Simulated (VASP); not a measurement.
# A single sheet of ScHCl: what the settings do to the level below the vacuum, part 3 of 5

Wanted: the error that each setting leaves in the work function or ionisation potential of a single sheet of ScHCl.

VASP 6.6.1, plane waves and PAW; the level of theory is named at each step.

So far, highest filled level below the vacuum (eV): step 2 (the base run) 4.14; step 3 (another mesh, mesh points along a 3, k-mesh 3×3×1) 4.02.

**7. Another vacuum, vacuum width 5**

Level of this step: LDA; plane waves and PAW (Cl, Sc_sv, H) (VASP).

Too little vacuum lets the faces of neighbouring images overlap, and too much only costs plane waves.

INCAR reads:

```
SYSTEM = ScHCl
PREC = Normal
ENCUT = 350
EDIFF = 1E-06
NELM = 120
ISMEAR = 0
SIGMA = 0.05
LREAL = .FALSE.
ALGO = Normal
GGA = CA
NBANDS = 25
LORBIT = 11
LWAVE = .FALSE.
LCHARG = .FALSE.
KPAR = 4
IDIPOL = 3
LDIPOL = .TRUE.
DIPOL = 0.5 0.5 0.5
LVHAR = .TRUE.
LVACPOTAV = .TRUE.
```

POSCAR reads:

```
ScHCl
1.0
    3.4952533660      0.0000000000      0.0000000000
   -1.7476266830      3.0269782080      0.0000000000
    0.0000000000      0.0000000000     10.7437987829
Cl Sc H
2 2 2
Direct
    0.3333333330      0.6666666670      0.7673076301
    0.3333333330      0.6666666670      0.2326923699
    0.6666666670      0.3333333330      0.6167706541
    0.0000000000      0.0000000000      0.3832293459
    0.0000000000      0.0000000000      0.5695269067
    0.6666666670      0.3333333330      0.4304730933
```

KPOINTS reads:

```
Automatic mesh
0
Gamma
9 9 1
0 0 0
```

The projector-augmented-wave data sets are Cl, Sc_sv and H (PBE family, release 64).

Launch:

```bash
$ mpirun -np 4 vasp_std
```

Output:

```text
[... set-up lines as in an earlier step ...]
 entering main loop
       N       E                     dE             d eps       ncg     rms          rms(c)
DAV:   1     0.488334991603E+03    0.48833E+03   -0.15011E+04   600   0.109E+03
DAV:   2     0.265259279047E+02   -0.46181E+03   -0.45705E+03   736   0.509E+02
DAV:   3    -0.343107659824E+02   -0.60837E+02   -0.59559E+02  1021   0.166E+02
DAV:   4    -0.369282967262E+02   -0.26175E+01   -0.26092E+01   936   0.319E+01
DAV:   5    -0.369729636566E+02   -0.44667E-01   -0.44630E-01  1008   0.484E+00    0.146E+01
DAV:   6    -0.338458363701E+02    0.31271E+01   -0.81071E+00   861   0.274E+01    0.530E+00
DAV:   7    -0.334151824858E+02    0.43065E+00   -0.18189E+00   912   0.944E+00    0.147E+00
DAV:   8    -0.333872131544E+02    0.27969E-01   -0.31331E-01   846   0.480E+00    0.735E-01
DAV:   9    -0.333838094321E+02    0.34037E-02   -0.33737E-02   863   0.159E+00    0.513E-01
DAV:  10    -0.333820619413E+02    0.17475E-02   -0.19013E-02   870   0.115E+00    0.258E-01
DAV:  11    -0.333814427627E+02    0.61918E-03   -0.65365E-03   863   0.740E-01    0.167E-01
DAV:  12    -0.333819531406E+02   -0.51038E-03   -0.14668E-03   863   0.220E-01    0.102E-01
DAV:  13    -0.333820242035E+02   -0.71063E-04   -0.46245E-04   879   0.135E-01    0.585E-02
DAV:  14    -0.333820433972E+02   -0.19194E-04   -0.41286E-04   877   0.171E-01    0.239E-02
DAV:  15    -0.333820421337E+02    0.12635E-05   -0.16476E-05   800   0.359E-02    0.806E-03
DAV:  16    -0.333820425532E+02   -0.41954E-06   -0.63459E-06   719   0.193E-02
 -----------------------------------------------------------------------------
|                                                                             |
|           W    W    AA    RRRRR   N    N  II  N    N   GGGG   !!!           |
|           W    W   A  A   R    R  NN   N  II  NN   N  G    G  !!!           |
|           W    W  A    A  R    R  N N  N  II  N N  N  G       !!!           |
|           W WW W  AAAAAA  RRRRR   N  N N  II  N  N N  G  GGG   !            |
|           WW  WW  A    A  R   R   N   NN  II  N   NN  G    G                |
|           W    W  A    A  R    R  N    N  II  N    N   GGGG   !!!           |
|                                                                             |
|     The minimum charge density times volume of the cell along the axis      |
|     of the dipole correction is larger 1E-1, which could mean that your     |
|     workfunction is not accurate as there is no field free region in        |
|     your cell. Please consider either increasing the size of your cell      |
|     along the dipole correction (vacuum dimension) or perhaps               |
|     increasing the precision of your calculation.                           |
|                                                                             |
 -----------------------------------------------------------------------------

 [... a notice as in an earlier step ...]

   1 F= -.33382043E+02 E0= -.33380169E+02  d E =-.374806E-02
 -----------------------------------------------------------------------------
|                                                                             |
|           W    W    AA    RRRRR   N    N  II  N    N   GGGG   !!!           |
|           W    W   A  A   R    R  NN   N  II  NN   N  G    G  !!!           |
|           W    W  A    A  R    R  N N  N  II  N N  N  G       !!!           |
|           W WW W  AAAAAA  RRRRR   N  N N  II  N  N N  G  GGG   !            |
|           WW  WW  A    A  R   R   N   NN  II  N   NN  G    G                |
|           W    W  A    A  R    R  N    N  II  N    N   GGGG   !!!           |
|                                                                             |
|     The minimum charge density times volume of the cell along the axis      |
|     of the dipole correction is larger 1E-1, which could mean that your     |
|     workfunction is not accurate as there is no field free region in        |
|     your cell. Please consider either increasing the size of your cell      |
|     along the dipole correction (vacuum dimension) or perhaps               |
|     increasing the precision of your calculation.                           |
|                                                                             |
 -----------------------------------------------------------------------------

 [... a notice as in an earlier step ...]
```

Elapsed: 8.6 s, on 4 MPI ranks of AMD EPYC 7R43, shared host; peak memory 0.42 GiB; 31 s of CPU time.

From OUTCAR (step 7):

```text
   ENCUT  =  350.0 eV  25.72 Ry    5.07 a.u.   5.33  5.33 16.39*2*pi/ulx,y,z

   NELECT =      38.0000    total number of electrons

 dipolmoment           0.000000      0.000000      0.000001 electrons x Angstroem

 E-fermi :   3.0344

 k-point     1 :       0.0000    0.0000    0.0000
  band No.  band energies     occupation
    ...
     14      -1.4336      2.00000
     15      -1.4335      2.00000
     16      -1.3949      2.00000
     17      -1.3949      2.00000
     18      -0.8050      2.00000
     19       3.4071      0.00000
     20       3.4071      0.00000
     21       3.5419      0.00000
     22       3.8213      0.00000
     23       3.8213      0.00000
    ...

  Total       -3.0049977     -3.0049977     -2.7093416     -0.0000000      0.0000000      0.0000000
  in kB      -42.3554110    -42.3554110    -38.1881419     -0.0000000      0.0000000      0.0000000
  external PRESSURE =     -40.9663213 kB  Pullay stress =       0.0000000 kB

 POSITION                                       TOTAL-FORCE (eV/Angst)
 -----------------------------------------------------------------------------------
     -0.00000      2.01799      8.24380         0.000000      0.000000     -0.486015
     -0.00000      2.01799      2.50000        -0.000000      0.000000      0.486015
      1.74763      1.00899      6.62646        -0.000000      0.000000      0.226166
      0.00000      0.00000      4.11734         0.000000      0.000000     -0.226166
      0.00000      0.00000      6.11888         0.000000     -0.000000     -0.023783
      1.74763      1.00899      4.62492        -0.000000      0.000000      0.023783
 -----------------------------------------------------------------------------------
    total drift:                                0.000001     -0.000001      0.000060

  FREE ENERGIE OF THE ION-ELECTRON SYSTEM (eV)
  ---------------------------------------------------
  free  energy   TOTEN  =       -33.3820425532 eV

  energy  without entropy=      -33.3782944952  energy(sigma->0) =      -33.38016852

[... 4 parts as in an earlier step ...]

[... 12 further parts left out ...]
```

This step gave:

| Property | Result |
| --- | --- |
| electronic cycles | 16 |
| energy at zero smearing | -33.38 eV |
| Fermi energy | 3.034 eV |
| dipole moment | 0, 0, 1.00e-6 e·Å |

Force by atom:

| atom | x (eV/Å) | y (eV/Å) | z (eV/Å) | size |
| --- | --- | --- | --- | --- |
| Cl1 | 0.000 | 0.000 | -0.486 | 0.486 |
| Cl2 | 0.000 | 0.000 | 0.486 | 0.486 |
| Sc3 | 0.000 | 0.000 | 0.226 | 0.226 |
| Sc4 | 0.000 | 0.000 | -0.226 | 0.226 |
| H5 | 0.000 | 0.000 | -0.024 | 0.024 |
| H6 | 0.000 | 0.000 | 0.024 | 0.024 |

The program found no flat vacuum in this gap and printed no vacuum level, so no level below the vacuum can be given.

**8. Another vacuum, vacuum width 8**

INCAR is that of step 7.

POSCAR reads:

```
ScHCl
1.0
    3.4952533660      0.0000000000      0.0000000000
   -1.7476266830      3.0269782080      0.0000000000
    0.0000000000      0.0000000000     13.7437987829
Cl Sc H
2 2 2
Direct
    0.3333333330      0.6666666670      0.7089596506
    0.3333333330      0.6666666670      0.2910403494
    0.6666666670      0.3333333330      0.5912819251
    0.0000000000      0.0000000000      0.4087180749
    0.0000000000      0.0000000000      0.5543505553
    0.6666666670      0.3333333330      0.4456494447
```

KPOINTS is that of step 7.

Launch:

```bash
$ mpirun -np 4 vasp_std
```

Output:

```text
[... set-up lines as in an earlier step ...]
 entering main loop
       N       E                     dE             d eps       ncg     rms          rms(c)
DAV:   1     0.467882780370E+03    0.46788E+03   -0.15145E+04   664   0.103E+03
DAV:   2     0.268083004406E+02   -0.44107E+03   -0.43530E+03   760   0.473E+02
DAV:   3    -0.341010857970E+02   -0.60909E+02   -0.59606E+02  1038   0.156E+02
DAV:   4    -0.368641091852E+02   -0.27630E+01   -0.27548E+01   840   0.305E+01
[...]
DAV:  18    -0.333723117693E+02   -0.79548E-05   -0.15304E-06   621   0.884E-03    0.307E-03
DAV:  19    -0.333723147477E+02   -0.29785E-05   -0.71455E-07   563   0.779E-03    0.173E-03
DAV:  20    -0.333723150345E+02   -0.28683E-06   -0.25185E-07   530   0.543E-03
 [... a notice as in an earlier step ...]

   1 F= -.33372315E+02 E0= -.33370438E+02  d E =-.375334E-02
```

Elapsed: 11 s, on 4 MPI ranks; peak memory 0.47 GiB; 42 s of CPU time.

Parts of OUTCAR (step 8):

```text
  Total       -3.0167810     -3.0167810     -2.6114782     -0.0000000      0.0000000      0.0000000
  in kB      -33.2398929    -33.2398929    -28.7741322     -0.0000000      0.0000000      0.0000000
  external PRESSURE =     -31.7513060 kB  Pullay stress =       0.0000000 kB

 POSITION                                       TOTAL-FORCE (eV/Angst)
 -----------------------------------------------------------------------------------
     -0.00000      2.01799      9.74380        -0.000000      0.000000     -0.495022
     -0.00000      2.01799      4.00000         0.000000      0.000000      0.495022
      1.74763      1.00899      8.12646         0.000000     -0.000000      0.227670
      0.00000      0.00000      5.61734        -0.000000      0.000000     -0.227670
      0.00000      0.00000      7.61888        -0.000000     -0.000000     -0.023812
      1.74763      1.00899      6.12492         0.000000      0.000000      0.023812
 -----------------------------------------------------------------------------------
    total drift:                                0.000001     -0.000001      0.000050

  FREE ENERGIE OF THE ION-ELECTRON SYSTEM (eV)
  ---------------------------------------------------
  free  energy   TOTEN  =       -33.3723150345 eV

  energy  without entropy=      -33.3685616930  energy(sigma->0) =      -33.37043836

[... 1 part as in an earlier step ...]

[... 2 further parts left out ...]
[key lines of the parts left out:]
E-fermi :   1.4755
```

Against the base run its depth below the vacuum changes by -0.00 eV and the energy by -0.1 meV an atom.

**9. Another vacuum, vacuum width 24**

INCAR is that of step 8.

POSCAR reads:

```
ScHCl
1.0
    3.4952533660      0.0000000000      0.0000000000
   -1.7476266830      3.0269782080      0.0000000000
    0.0000000000      0.0000000000     29.7437987829
Cl Sc H
2 2 2
Direct
    0.3333333330      0.6666666670      0.5965545596
    0.3333333330      0.6666666670      0.4034454404
    0.6666666670      0.3333333330      0.5421788898
    0.0000000000      0.0000000000      0.4578211102
    0.0000000000      0.0000000000      0.5251139103
    0.6666666670      0.3333333330      0.4748860897
```

KPOINTS is that of step 8.

Launch:

```bash
$ mpirun -np 4 vasp_std
```

Output:

```text
[... set-up lines as in an earlier step ...]
 entering main loop
       N       E                     dE             d eps       ncg     rms          rms(c)
DAV:   1     0.429650105505E+03    0.42965E+03   -0.14621E+04   776   0.888E+02
DAV:   2     0.234032083299E+02   -0.40625E+03   -0.40007E+03   824   0.426E+02
DAV:   3    -0.342185642155E+02   -0.57622E+02   -0.55882E+02   984   0.137E+02
DAV:   4    -0.368948183093E+02   -0.26763E+01   -0.26689E+01   928   0.282E+01
[...]
DAV:  24    -0.333711376027E+02   -0.21509E-05   -0.30840E-07   451   0.511E-03    0.596E-04
DAV:  25    -0.333711387164E+02   -0.11137E-05   -0.11795E-07   427   0.521E-03    0.103E-03
DAV:  26    -0.333711391135E+02   -0.39708E-06   -0.35986E-08   384   0.312E-03
 [... a notice as in an earlier step ...]

   1 F= -.33371139E+02 E0= -.33369262E+02  d E =-.375457E-02
```

The job ended after 31 s (4 MPI ranks; peak memory 0.65 GiB; 2 min of CPU time).

From OUTCAR (step 9):

```text
  Total       -3.0145539     -3.0145539     -2.6051523      0.0000000     -0.0000000      0.0000000
  in kB      -15.3479102    -15.3479102    -13.2635355      0.0000000     -0.0000000      0.0000000
  external PRESSURE =     -14.6531187 kB  Pullay stress =       0.0000000 kB

 POSITION                                       TOTAL-FORCE (eV/Angst)
 -----------------------------------------------------------------------------------
     -0.00000      2.01799     17.74380         0.000000      0.000000     -0.498286
     -0.00000      2.01799     12.00000        -0.000000      0.000000      0.498286
      1.74763      1.00899     16.12646         0.000000      0.000000      0.228979
      0.00000      0.00000     13.61734         0.000000     -0.000000     -0.228979
      0.00000      0.00000     15.61888        -0.000000      0.000000     -0.023229
      1.74763      1.00899     14.12492         0.000000      0.000000      0.023229
 -----------------------------------------------------------------------------------
    total drift:                                0.000002     -0.000001     -0.000372

  FREE ENERGIE OF THE ION-ELECTRON SYSTEM (eV)
  ---------------------------------------------------
  free  energy   TOTEN  =       -33.3711391135 eV

  energy  without entropy=      -33.3673845430  energy(sigma->0) =      -33.36926183

[... 1 part as in an earlier step ...]

[... 2 further parts left out ...]
[key lines of the parts left out:]
E-fermi :  -1.5472
```

Against the base run its depth below the vacuum changes by +0.00 eV and the energy by +0.1 meV an atom.

**10. The series together**

Times are for 4 MPI ranks of AMD EPYC 7R43, shared host. The runs compared:

```csv
no.,vacuum width,electronic cycles,time,memory (GiB)
1,5,16,8.6 s,0.42
2,8,20,11 s,0.47
3,24,26,31 s,0.65
```

**11. A lower cutoff, ENCUT 210**

A lower cutoff is cheaper, and the test is whether a potential difference survives it better than the total energy.

INCAR: that of step 9 with these lines changed.

```diff
@@ -2,3 +2,3 @@
 PREC = Normal
-ENCUT = 350
+ENCUT = 210
 EDIFF = 1E-06
```

POSCAR reads:

```
ScHCl
1.0
    3.4952533660      0.0000000000      0.0000000000
   -1.7476266830      3.0269782080      0.0000000000
    0.0000000000      0.0000000000     20.7437988004
Cl Sc H
2 2 2
Direct
    0.3333333330      0.6666666670      0.6384461650
    0.3333333330      0.6666666670      0.3615538350
    0.6666666670      0.3333333330      0.5604788170
    0.0000000000      0.0000000000      0.4395211830
    0.0000000000      0.0000000000      0.5360099470
    0.6666666670      0.3333333330      0.4639900530
```

KPOINTS is that of step 9.

Launch:

```bash
$ mpirun -np 4 vasp_std
```

Output:

```text
[... set-up lines as in an earlier step ...]
 entering main loop
       N       E                     dE             d eps       ncg     rms          rms(c)
DAV:   1     0.263271419146E+03    0.26327E+03   -0.13714E+04   824   0.648E+02
DAV:   2    -0.258332370682E+01   -0.26585E+03   -0.26254E+03   676   0.341E+02
DAV:   3    -0.355039691956E+02   -0.32921E+02   -0.32576E+02   816   0.910E+01
DAV:   4    -0.365929969592E+02   -0.10890E+01   -0.10857E+01   896   0.204E+01
[...]
DAV:  21    -0.331426054840E+02   -0.40608E-05   -0.25672E-07   446   0.473E-03    0.108E-02
DAV:  22    -0.331426066925E+02   -0.12085E-05   -0.95780E-08   400   0.230E-03    0.109E-02
DAV:  23    -0.331426060757E+02    0.61683E-06   -0.31734E-08   342   0.164E-03
 [... a notice as in an earlier step ...]

   1 F= -.33142606E+02 E0= -.33140770E+02  d E =-.367265E-02
```

It took 9.4 s on 4 MPI ranks; peak memory 0.49 GiB.

Parts of OUTCAR (step 11):

```text
  Total       -9.0192616     -9.0192616     -8.4777850     -0.0000000      0.0000000      0.0000000
  in kB      -65.8423494    -65.8423494    -61.8894656     -0.0000000      0.0000000      0.0000000
  external PRESSURE =     -64.5247214 kB  Pullay stress =       0.0000000 kB

 POSITION                                       TOTAL-FORCE (eV/Angst)
 -----------------------------------------------------------------------------------
     -0.00000      2.01799     13.24380         0.000000     -0.000000     -0.459244
     -0.00000      2.01799      7.50000        -0.000000      0.000000      0.459244
      1.74763      1.00899     11.62646        -0.000000     -0.000000      0.202162
      0.00000      0.00000      9.11734         0.000000      0.000000     -0.202162
      0.00000      0.00000     11.11888         0.000000     -0.000000     -0.009827
      1.74763      1.00899      9.62492         0.000000      0.000000      0.009827
 -----------------------------------------------------------------------------------
    total drift:                                0.000001     -0.000001     -0.000001

  FREE ENERGIE OF THE ION-ELECTRON SYSTEM (eV)
  ---------------------------------------------------
  free  energy   TOTEN  =       -33.1426060757 eV

  energy  without entropy=      -33.1389334268  energy(sigma->0) =      -33.14076975

[... 1 part as in an earlier step ...]

[... 2 further parts left out ...]
[key lines of the parts left out:]
E-fermi :  -0.4093
```

Numbers from this step:

```yaml
electronic_cycles: 23
free_energy_toten: -33.14 eV
energy_at_zero_smearing: -33.14 eV
fermi_energy: -0.4093 eV
dipole_moment: 0, 0, 0 e·Å
vacuum_levels: 3.722, 3.722 eV
work_functions_of_the_upper_and_lower_face: 4.131, 4.131 eV
highest_filled_level_below_the_vacuum: 4.131 eV
```

Against the base run its depth below the vacuum changes by -0.01 eV and the energy by +38.2 meV an atom.

**12. A lower cutoff, ENCUT 280**

INCAR: that of step 11 with these lines changed.

```diff
@@ -2,3 +2,3 @@
 PREC = Normal
-ENCUT = 210
+ENCUT = 280
 EDIFF = 1E-06
```

POSCAR is that of step 11.

KPOINTS is that of step 11.

Launch:

```bash
$ mpirun -np 4 vasp_std
```

Output:

```text
[... set-up lines as in an earlier step ...]
 entering main loop
       N       E                     dE             d eps       ncg     rms          rms(c)
DAV:   1     0.367090377896E+03    0.36709E+03   -0.14434E+04   776   0.807E+02
DAV:   2     0.135361540598E+02   -0.35355E+03   -0.34872E+03   720   0.425E+02
DAV:   3    -0.350099905665E+02   -0.48546E+02   -0.47154E+02   984   0.118E+02
DAV:   4    -0.368509334635E+02   -0.18409E+01   -0.18358E+01   912   0.238E+01
[...]
DAV:  22    -0.333471873319E+02   -0.89541E-05   -0.29234E-07   507   0.414E-03    0.368E-03
DAV:  23    -0.333471883955E+02   -0.10636E-05   -0.10406E-07   396   0.360E-03    0.310E-03
DAV:  24    -0.333471883058E+02    0.89757E-07   -0.10939E-07   370   0.234E-03
 [... a notice as in an earlier step ...]

   1 F= -.33347188E+02 E0= -.33345321E+02  d E =-.373559E-02
```

It took 15 s on 4 MPI ranks; peak memory 0.48 GiB; 56 s of CPU time.

From OUTCAR (step 12):

```text
  Total       -3.5828680     -3.5828680     -3.2012773     -0.0000000      0.0000000      0.0000000
  in kB      -26.1556271    -26.1556271    -23.3699416     -0.0000000      0.0000000      0.0000000
  external PRESSURE =     -25.2270652 kB  Pullay stress =       0.0000000 kB

 POSITION                                       TOTAL-FORCE (eV/Angst)
 -----------------------------------------------------------------------------------
     -0.00000      2.01799     13.24380         0.000000      0.000000     -0.485542
     -0.00000      2.01799      7.50000        -0.000000      0.000000      0.485542
      1.74763      1.00899     11.62646         0.000000     -0.000000      0.217356
      0.00000      0.00000      9.11734        -0.000000      0.000000     -0.217356
      0.00000      0.00000     11.11888        -0.000000      0.000000     -0.026380
      1.74763      1.00899      9.62492        -0.000000     -0.000000      0.026380
 -----------------------------------------------------------------------------------
    total drift:                                0.000011     -0.000004     -0.000080

  FREE ENERGIE OF THE ION-ELECTRON SYSTEM (eV)
  ---------------------------------------------------
  free  energy   TOTEN  =       -33.3471883058 eV

  energy  without entropy=      -33.3434527111  energy(sigma->0) =      -33.34532051

[... 1 part as in an earlier step ...]

[... 2 further parts left out ...]
[key lines of the parts left out:]
E-fermi :  -0.4181
```

This step gave:

```yaml
electronic_cycles: 24
free_energy_toten: -33.35 eV
energy_at_zero_smearing: -33.35 eV
fermi_energy: -0.4181 eV
dipole_moment: 0, 0, -1.00e-6 e·Å
vacuum_levels: 3.723, 3.723 eV
work_functions_of_the_upper_and_lower_face: 4.141, 4.141 eV
highest_filled_level_below_the_vacuum: 4.141 eV
```

Against the base run its depth below the vacuum changes by -0.00 eV and the energy by +4.1 meV an atom.

[end of part 3 of 5]

[Lines on the potential files, build, host, timing and source positions are cut from VASP's logs without a mark.]

[Logs are printed without paths, hosts, clocks, repeated set-up lines and the standing remarks that a program may print on its own settings, such as how far it seeks lower states.]

[Hosts, paths, dates, database ids (printed as entryN), source tags and the programs' standing remarks are cut or masked in the printed files.]

[In band tables of VASP the shares of atoms and orbitals are scaled to a sum of 1 inside the atoms' spheres.]

[Runs that stopped without an error message from VASP are left out.]
